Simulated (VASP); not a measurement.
Input and output of a VASP r²SCAN single-point calculation on BeSe (strained zincblende)

INCAR

```
ISMEAR = 0
NSW = 0
ALGO = Normal
LWAVE = .FALSE.
ENCUT = 520
LASPH = .TRUE.
ISIF = 2
IBRION = -1
PREC = Accurate
EDIFF = 1E-7
LREAL = .FALSE.
METAGGA = R2SCAN
NELM = 120
NBANDS = 11
LELF = .TRUE.
SIGMA = 0.01
LCHARG = .TRUE.
```

KPOINTS

```
KPOINTS created by Atomic Simulation Environment
0
Gamma
8 8 8
0 0 0
```

KPOINTS_OPT

```
special points
7
Reciprocal
0.0000000000 0.0000000000 0.0000000000 1
-0.5000000000 -0.5000000000 0.0000000000 1
-0.3750000000 -0.3750000000 0.2500000000 1
-0.3750000000 0.0000000000 0.3750000000 1
0.0000000000 0.0000000000 0.5000000000 1
-0.5000000000 -0.2500000000 0.2500000000 1
0.0000000000 0.5000000000 0.5000000000 1
```

POSCAR

```
Be Se
 1.0000000000000000
     0.0000000000000000    2.5036043132999999    2.6393412809000001
     2.5036043132999999    0.0000000000000000    2.6393412809000001
     2.5036043132999999    2.5036043132999999    0.0000000000000000
 Be  Se
   1   1
Cartesian
  0.0000000000000000  0.0000000000000000  0.0000000000000000
  1.2518021566499999  1.2518021566499999  1.3196706404500000
```

VASP ran with the recommended PBE PAW datasets (8 valence electrons in the cell).

Command

```
mpirun -np 1 vasp_std
```

From OUTCAR

```
k-points           NKPTS =     59   k-points in BZ     NKDIM =     59   number of bands    NBANDS=     11

   NELECT =       8.0000    total number of electrons

   dimension x,y,z NGX =    28 NGY =   28 NGZ =   28
   dimension x,y,z NGXF=    56 NGYF=   56 NGZF=   56

  energy-cutoff  :      520.00
  volume of cell :       33.09
      direct lattice vectors                 reciprocal lattice vectors
     0.000000000  2.503604313  2.639341281    -0.199712070  0.199712070  0.189441208
     2.503604313  0.000000000  2.639341281     0.199712070 -0.199712070  0.189441208
     2.503604313  2.503604313  0.000000000     0.199712070  0.199712070 -0.189441208

 k-points in reciprocal lattice and weights: KPOINTS created by Atomic Simulation Env
   0.00000000  0.00000000  0.00000000       0.002
   0.12500000  0.00000000  0.00000000       0.016
   0.25000000  0.00000000  0.00000000       0.016
   0.37500000  0.00000000  0.00000000       0.016
   0.50000000  0.00000000  0.00000000       0.008
   0.12500000  0.12500000  0.00000000       0.004
   0.25000000  0.12500000  0.00000000       0.016
   0.37500000  0.12500000  0.00000000       0.016
   ...

 E-fermi :   3.6060

 k-point     1 :       0.0000    0.0000    0.0000
  band No.  band energies     occupation
      1     -11.1342      2.00000
      2       3.1651      2.00000
      3       3.5021      2.00000
      4       3.5021      2.00000
      5       8.7233      0.00000
      6       8.9597      0.00000
      7       8.9597      0.00000
      8       9.0496      0.00000
      9      15.8884      0.00000
     10      16.5617      0.00000
     11      17.2662      0.00000

 k-point     2 :       0.1250    0.0000    0.0000
  band No.  band energies     occupation
      1     -10.9654      2.00000
      2       2.0344      2.00000
      3       3.0392      2.00000
      4       3.3109      2.00000
      5       8.7027      0.00000
      6       9.3406      0.00000
      7       9.3878      0.00000
      8      10.3661      0.00000
      9      15.1527      0.00000
     10      16.1632      0.00000
     11      16.7351      0.00000

 k-point     3 :       0.2500    0.0000    0.0000
  band No.  band energies     occupation
      1     -10.5043      2.00000
      2      -0.1700      2.00000
      3       2.5323      2.00000
      4       2.9324      2.00000
      5       8.5296      0.00000
      6       9.8979      0.00000
      7      10.0001      0.00000
      8      12.6983      0.00000
      9      15.1615      0.00000
     10      15.5807      0.00000
     11      16.6161      0.00000

 k-point     4 :       0.3750    0.0000    0.0000
  band No.  band energies     occupation
      1      -9.9305      2.00000
      2      -1.9515      2.00000
      3       2.1329      2.00000
      4       2.6300      2.00000
      5       8.3586      0.00000
      6       9.9410      0.00000
      7      10.2039      0.00000
      8      14.1198      0.00000
      9      16.5505      0.00000
     10      16.6988      0.00000
     11      17.3676      0.00000

 k-point     5 :       0.5000    0.0000    0.0000
  band No.  band energies     occupation
      1      -9.6392      2.00000
      2      -2.6620      2.00000
      3       1.9870      2.00000
      4       2.5203      2.00000
      5       8.2869      0.00000
      6       9.8807      0.00000
      7      10.1687      0.00000
      8      14.3111      0.00000
      9      17.9537      0.00000
     10      18.4786      0.00000
     11      19.1950      0.00000

 k-point     6 :       0.1250    0.1250    0.0000
  band No.  band energies     occupation
      1     -10.9266      2.00000
      2       2.0721      2.00000
      3       2.9007      2.00000
      4       2.9007      2.00000
      5       8.5611      0.00000
      6       9.9747      0.00000
      7       9.9747      0.00000
      8      10.0112      0.00000
      9      13.6244      0.00000
     10      17.1557      0.00000
     11      17.5883      0.00000

 k-point     7 :       0.2500    0.1250    0.0000
  band No.  band energies     occupation
      1     -10.5765      2.00000
      2       0.4860      2.00000
      3       2.3609      2.00000
      4       2.4358      2.00000
      5       8.7427      0.00000
      6       9.9495      0.00000
      7      10.8764      0.00000
      8      11.2941      0.00000
      9      13.9777      0.00000
     10      17.1888      0.00000
     11      17.6509      0.00000

 k-point     8 :       0.3750    0.1250    0.0000
  band No.  band energies     occupation
      1     -10.0330      2.00000
      2      -1.3081      2.00000
      3       1.7098      2.00000
      4       2.1734      2.00000
      5       8.9993      0.00000
      6       9.8158      0.00000
      7      11.2008      0.00000
      8      12.5182      0.00000
      9      16.1726      0.00000
     10      17.3660      0.00000
     11      17.7515      0.00000

 k-point     9 :       0.5000    0.1250    0.0000
  band No.  band energies     occupation
      1      -9.5992      2.00000
      2      -2.3916      2.00000
      3       1.2268      2.00000
      4       2.1980      2.00000
      5       9.1253      0.00000
      6       9.6732      0.00000
      7      10.9381      0.00000
      8      14.3166      0.00000
      9      16.6645      0.00000
     10      18.5591      0.00000
     11      18.6398      0.00000

 k-point    10 :      -0.3750    0.1250    0.0000
  band No.  band energies     occupation
      1      -9.6680      2.00000
      2      -2.2157      2.00000
      3       1.0685      2.00000
      4       2.4889      2.00000
      5       9.2369      0.00000
      6       9.8922      0.00000
      7      10.6106      0.00000
      8      14.0690      0.00000
      9      16.1563      0.00000
     10      16.8498      0.00000
     11      19.3705      0.00000

 k-point    11 :      -0.2500    0.1250    0.0000
  band No.  band energies     occupation
      1     -10.1661      2.00000
      2      -0.8751      2.00000
      3       1.2967      2.00000
      4       2.9386      2.00000
      5       9.2723      0.00000
      6      10.1801      0.00000
      7      10.2885      0.00000
      8      12.4727      0.00000
      9      14.6189      0.00000
     10      16.9044      0.00000
     11      18.4545      0.00000

 k-point    12 :      -0.1250    0.1250    0.0000
  band No.  band energies     occupation
      1     -10.6827      2.00000
      2       0.9116      2.00000
      3       1.9880      2.00000
      4       3.3182      2.00000
      5       9.0622      0.00000
      6       9.5203      0.00000
      7       9.9354      0.00000
      8      11.4715      0.00000
      9      14.7691      0.00000
     10      15.9586      0.00000
     11      17.6412      0.00000

 k-point    13 :       0.2500    0.2500    0.0000
  band No.  band energies     occupation
      1     -10.3587      2.00000
      2       0.1378      2.00000
      3       1.8762      2.00000
      4       1.8762      2.00000
      5       7.8432      0.00000
      6       9.8601      0.00000
      7      12.1890      0.00000
      8      12.1890      0.00000
      9      14.1349      0.00000
     10      18.5403      0.00000
     11      18.6232      0.00000

 k-point    14 :       0.3750    0.2500    0.0000
  band No.  band energies     occupation
      1      -9.9246      2.00000
      2      -0.9588      2.00000
      3       1.0949      2.00000
      4       1.5502      2.00000
      5       7.9553      0.00000
      6       9.8878      0.00000
      7      12.4214      0.00000
      8      13.0141      0.00000
      9      16.4687      0.00000
     10      18.7863      0.00000
     11      19.0515      0.00000

 k-point    15 :       0.5000    0.2500    0.0000
  band No.  band energies     occupation
      1      -9.4870      2.00000
      2      -1.8171      2.00000
      3       0.1132      2.00000
      4       1.5621      2.00000
      5       8.2696      0.00000
      6      11.6090      0.00000
      7      12.2085      0.00000
      8      12.8496      0.00000
      9      16.9811      0.00000
     10      18.8919      0.00000
     11      19.3127      0.00000

 k-point    16 :      -0.3750    0.2500    0.0000
  band No.  band energies     occupation
      1      -9.3763      2.00000
      2      -1.9393      2.00000
      3      -0.4301      2.00000
      4       1.9036      2.00000
      5       8.7456      0.00000
      6      11.8800      0.00000
      7      12.2168      0.00000
      8      14.0738      0.00000
      9      14.9315      0.00000
     10      16.2479      0.00000
     11      20.1498      0.00000

 ...

  Total        1.0823965      1.0823965      0.0724490      0.0000000      0.0000000      0.0000000
  in kB       52.4131235     52.4131235      3.5082132      0.0000000      0.0000000      0.0000000
  external PRESSURE =      36.1114867 kB  Pullay stress =       0.0000000 kB

 POSITION                                       TOTAL-FORCE (eV/Angst)
 -----------------------------------------------------------------------------------
      0.00000      0.00000      0.00000         0.000000      0.000000      0.000000
      1.25180      1.25180      1.31967        -0.000000     -0.000000     -0.000000
 -----------------------------------------------------------------------------------
    total drift:                                0.000000      0.000000      0.000000

  FREE ENERGIE OF THE ION-ELECTRON SYSTEM (eV)
  ---------------------------------------------------
  free  energy   TOTEN  =       -20.4959107310 eV

  energy  without entropy=      -20.4959107310  energy(sigma->0) =      -20.49591073
```

```
gap between bands v and c : 2.80 eV
least direct gap          : 5.22 eV
pressure                  : 3.6 GPa
```

Band v is the last that the valence electrons fill when counted band by band, and c is the next.

The run took about 62 s on one core of a shared host (Intel Xeon Platinum 8488C) and held 0.19 GiB at most.
